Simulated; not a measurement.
**AlNi (Pm-3m): scan of the energy under strain from a Python script**

What does a strain cost in AlNi (Pm-3m)? Wanted for AlNi (Pm-3m): a scan of the energy under strain.

All numbers are computed with an electronic-structure code through its Python package. Level of theory: DFT PBE, plane waves, PAW.

**Experimental background.**

The values below are compiled ones for bulk nickel aluminide in the ordered CsCl-type (B2) structure, space group Pm-3m. This phase exists over a range of several atomic per cent about the equiatomic composition, and its cell size and density vary with the nickel content, so the figures are not fine tests of a calculation on stoichiometric NiAl.

Measurements of the cubic cell give a = 2.881 Å [5] and, to fewer figures, 2.88 Å [6]. A third value, 2.865 Å [4], is old and clearly too small for stoichiometric NiAl; 2.881 Å also lies slightly below the modern stoichiometric value.

Density determinations give 5.85 g/cm³ [3], 5.86 g/cm³ [7] and 5.9 g/cm³ [8]. An ideal stoichiometric crystal with the usual cell would have a density of about 5.9 g/cm³.

Elastic measurements give a Young's modulus of 184 GPa at room temperature [2], and the same figure is listed for 20 °C [3]; the two entries may go back to one measurement. An elastic modulus of 293 GPa [1] is unusual, being about half as large again as the accepted polycrystalline value of roughly 190 GPa. Single crystals of NiAl are strongly anisotropic, so a calculated modulus should be averaged over orientations before it is compared with 184 GPa. Thermal softening places the room-temperature modulus somewhat below that of the static lattice.

Sources

[1] a printed reference work, on brazing of ceramics and intermetallic compounds
[2] a printed reference work, on mechanical alloying synthesis of intermetallic compounds
[3] a printed reference work, on stiffness and oxidation resistance of intermetallic compounds
[4] a printed reference work, on lattice parameters of common binary compounds
[5] a printed reference work, on crystal structures of wurtzite, nickel arsenide, caesium chloride compounds
[6] a printed reference work, on crystal lattice parameters listed by structure type
[7] a printed reference work, on refractory metal alloys and structural intermetallic compounds
[8] a printed reference work, on intermetallics and metal matrix composite materials

This is context; the session makes no direct comparison.

## Step 1: The structure

Symmetry: Pm-3m, No. 221, cubic system. The conventional cell has a = 2.881 Å, b = 2.881 Å, c = 2.881 Å, α = 90.00°, β = 90.00°, γ = 90.00°. Al (site symmetry m-3m) has 8 Ni at 2.50 Å as nearest neighbours. Ni (site symmetry m-3m) has 8 Al at 2.50 Å as nearest neighbours.

The script holds or builds the structure itself.

## Step 2: The code

Contents of alni_strain.py:

```python
import warnings

import dft as az
import matplotlib.pyplot as plt
import numpy as np

VECTORS = np.array([
    [2.881, 0.0, 0.0],
    [0.0, 2.881, 0.0],
    [0.0, 0.0, 2.881],
])
SITES = [
    ("Al", [0.0, 0.0, 0.0], 0.0),
    ("Ni", [0.5, 0.5, 0.5], 1.5),
]


def build(cell):
    crystal = az.Crystal(lattice=az.Lattice.of(cell))
    for symbol, position, moment in SITES:
        crystal = crystal.atom(symbol, position, moment=moment or None)
    return crystal

warnings.simplefilter("ignore", az.DeckWarning)

values = np.linspace(-0.02, 0.02, 7)
energies = []
for d in values:
    strain = np.array([[0, d / 2, 0], [d / 2, 0, 0], [0, 0, 0]])
    cell = VECTORS @ (np.eye(3) + strain)
    model = (
        build(cell).calculation()
        .functional(az.Functional.PBE)
        .basis(450)
        .occupations(az.OccupationsMethod.FERMI_DIRAC, width=0.05)
        .spin("collinear")
        .kpoints(12, 12, 12)
        .stress()
    )
    rep = model.run(threads=1, backend="cpu").report
    energies.append(rep["free_energy_ev"] / len(SITES))
    s = rep["stress_gpa"]
    print(f"d = {d:+.4f}  stress xx yy zz xy (GPa, compression positive): {s[0][0]:8.3f} {s[1][1]:8.3f} {s[2][2]:8.3f} {s[0][1]:8.3f}")
energies = np.array(energies)

for value, e in zip(values, energies):
    print(f"strain {value:7.3f}   E - Emin = {1000 * (e - energies.min()):9.3f} meV/atom")
plt.figure(figsize=(4.5, 3))
plt.plot(values, 1000 * (energies - energies.min()), "o-")
plt.xlabel("strain")
plt.ylabel("meV/atom")
plt.tight_layout()
plt.savefig("strain.png", dpi=100)
curvature = 2 * np.polyfit(values, energies, 3)[1]
volume = abs(np.linalg.det(VECTORS)) / len(SITES)
print(f"d2E/dd2 over the volume: {curvature / volume * 160.21766:.1f} GPa")
```

## Step 3: The calls as engine input

The engine receives this input (first run):

```yaml
crystal:
  lattice:
    - [2.881, -0.02881, 0.0]
    - [-0.02881, 2.881, 0.0]
    - [0.0, 0.0, 2.881]
  atoms:
    - { symbol: Al, position: [0.0, 0.0, 0.0] }
    - { symbol: Ni, position: [0.5, 0.5, 0.5], spin: 1.5 }
basis:
  ecutwfc: 450.0
kpoints:
  mp_grid:
    grid: [12, 12, 12]
hamiltonian:
  xc: pbe
magnetization:
  spin_polarized: true
scf:
  occupations:
    method: fermi_dirac
    width: 0.05
output:
  stress: true
```

## Step 4: Launch

On the command line:

```sh
$ python alni_strain.py
```

Standard output:

```text
RunWarning: the starting moments were not kept: the SCF closed with an absolute magnetisation of 3.0e-7 μB, where they sum to 1.5 μB in size (1 site). That is at most 0.1 of that sum. Measured as dr2_m measures the in/out step, that magnetisation stands [...]
d = -0.0200  stress xx yy zz xy (GPa, compression positive):    2.170    2.170    2.174    2.423
d = -0.0133  stress xx yy zz xy (GPa, compression positive):    2.134    2.134    2.135    1.615
d = -0.0067  stress xx yy zz xy (GPa, compression positive):    2.112    2.112    2.112    0.807
d = +0.0000  stress xx yy zz xy (GPa, compression positive):    2.105    2.105    2.105    0.000
d = +0.0067  stress xx yy zz xy (GPa, compression positive):    2.112    2.112    2.112   -0.807
d = +0.0133  stress xx yy zz xy (GPa, compression positive):    2.134    2.134    2.135   -1.615
d = +0.0200  stress xx yy zz xy (GPa, compression positive):    2.170    2.170    2.174   -2.423
strain  -0.020   E - Emin =     1.824 meV/atom
strain  -0.013   E - Emin =     0.811 meV/atom
strain  -0.007   E - Emin =     0.203 meV/atom
strain   0.000   E - Emin =     0.000 meV/atom
strain   0.007   E - Emin =     0.203 meV/atom
strain   0.013   E - Emin =     0.811 meV/atom
strain   0.020   E - Emin =     1.824 meV/atom
d2E/dd2 over the volume: 122.2 GPa
```

(Warnings from the package without file and line, shortened, repeats left out.)

It took 2 min on 1 thread of Arm Neoverse V1, shared host; peak memory 0.58 GiB.

## Step 5: What changed from run to run

The engine's inputs for some of the other runs:

Run 4, against run 1:

```diff
@@ -3,2 +3,2 @@
-    - [2.881, -0.02881, 0.0]
-    - [-0.02881, 2.881, 0.0]
+    - [2.881, 0.0, 0.0]
+    - [0.0, 2.881, 0.0]
```

Run 5, against run 1:

```diff
@@ -3,2 +3,2 @@
-    - [2.881, -0.02881, 0.0]
-    - [-0.02881, 2.881, 0.0]
+    - [2.881, 0.009603333333333335, 0.0]
+    - [0.009603333333333335, 2.881, 0.0]
```

Run 7, against run 1:

```diff
@@ -3,2 +3,2 @@
-    - [2.881, -0.02881, 0.0]
-    - [-0.02881, 2.881, 0.0]
+    - [2.881, 0.02881, 0.0]
+    - [0.02881, 2.881, 0.0]
```

## Step 6: The engine's runs

The 7 runs, in the order started:

```csv
run,strain,energy from run 4 (meV/atom),pressure (GPa),SCF cycles,CPU time (s)
1,-0.020,1.82,2.17,12,19
2,-0.013,0.81,2.13,11,19
3,-0.007,0.20,2.11,11,19
4,0.000,0.00,2.11,11,5.3
5,0.007,0.20,2.11,11,19
6,0.013,0.81,2.13,11,19
7,0.020,1.82,2.17,12,19
```

Energies are free energies F = E - TS of the smeared occupations. 

## Step 7: What came out

| quantity | value |
| --- | --- |
| curvature under the strain | 122.2 GPa |
| runs compared | 7 |
| range of energy | 1.82 meV/atom |
| lowest point, strain | 0.000 |

In words: Against the unstrained cell the energy per atom changes by +1.82 meV at one end of the scan and +1.82 meV at the other, and its second derivative over the volume is 122.2 GPa. Caveats:
- The SCF didn't keep the moments it started from (some shrank, vanished or turned); what is printed is the state reached.
- The curvature belongs to this strain pattern and to the cell's stress; it equals a single elastic constant only for simple patterns.
- In a metal a curvature from energy changes of a few meV or less hangs on mesh and smearing, in size and even in sign.
- The ions keep their fractional positions (clamped ions). The starting moments were not kept in at least one run, so it stands on a weaker or other magnetic state than the one typed.
